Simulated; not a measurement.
# Surface calculation: bcc Nb (110), 5 layers

The slab is cut from the bcc crystal, the stable phase, as relaxed on PAW files (18.04 Å³/atom), with 16 Å of vacuum and a dipole correction:

```
CELL_PARAMETERS angstrom
2.86185 0.00000 0.00000
-0.95395 2.69817 0.00000
0.00000 0.00000 25.34670
ATOMIC_POSITIONS crystal
Nb 0.00000 0.00000 0.31562
Nb 0.50000 0.50000 0.40781
Nb 0.00000 0.00000 0.50000
Nb 0.50000 0.50000 0.59219
Nb 0.00000 0.00000 0.68438
```

Computed with an electronic-structure code; functional r²SCAN, scalar-relativistic. Settings: a Γ-centred 15×15×1 k mesh, Fermi–Dirac smearing of 0.05 eV, no spin polarisation. Methods: LAPW: all electrons, basis error target 1 meV/atom; PAW: frozen-core files, cutoff 500 eV.

The bulk energy comes from a cell in the slab's orientation on a 15×15×9 mesh. The surface energy is (E(slab) − N·E(bulk))/2A at zero smearing, the mean of both faces; thin slabs carry quantum-size effects.

The PAW files were made under PBE.

As cut, the LAPW slab lies 2.193 eV above 5 atoms of bulk. What surface energy is that?

Over two faces of 7.72 Å² it is 142.0 meV/Å², and times 16.02 J/m² per eV/Å² that gives γ = 2.275 J/m².

What do relaxation and the other method give, and what work function comes out?



```tsv
method	γ as cut (J/m²)	γ relaxed (J/m²)	Φ as cut (eV)	Φ relaxed (eV)
LAPW	2.275	2.218	4.64	4.57
PAW	2.274	2.217	4.64	4.57
```

How do the spacings between the planes relax?

From the bottom face up: d12 -4.8 % of 2.337 Å, d23 -0.3 % of 2.337 Å, d34 -0.3 % of 2.337 Å, d45 -4.8 % of 2.337 Å.

What changes if the images along the normal are cut off in place of the dipole correction?

LAPW then gives: no gap, work function 4.57 eV; PAW: no gap, work function 4.57 eV.

A field of 0.2 V/Å is applied along the normal, atoms held. What follows?

LAPW finds an induced dipole of 0.1148 e·Å a cell (PAW 0.1148), that is 13.46 Å for 4πα over the area, against 9.11 Å between the outer atoms.

A 3d core hole is made on one atom of each kind in every 1×1 cell (PAW hole dataset, neutral cell, valence without spin). What does it cost by layer?

layer 1 204.06 eV, layer 2 203.80 eV, layer 3 203.79 eV. Shifts between layers mean more than the absolute values, and a whole layer of holes screens otherwise than one hole.

Time and hardware: 11 timed runs behind this (inputs of 2 to 5 atoms) needed 4.7 s to 3.8 min of wall time each (median 94 s), on 2 threads of Intel Xeon 6975P-C (Granite Rapids). Launch command: `dft run input.yaml --threads 2 --pin off --max-ram 4096MiB --backend cpu --events-out ev --progress --plain --runs-dir out`. The hosts were shared, so the times are rough. The program was a development build.
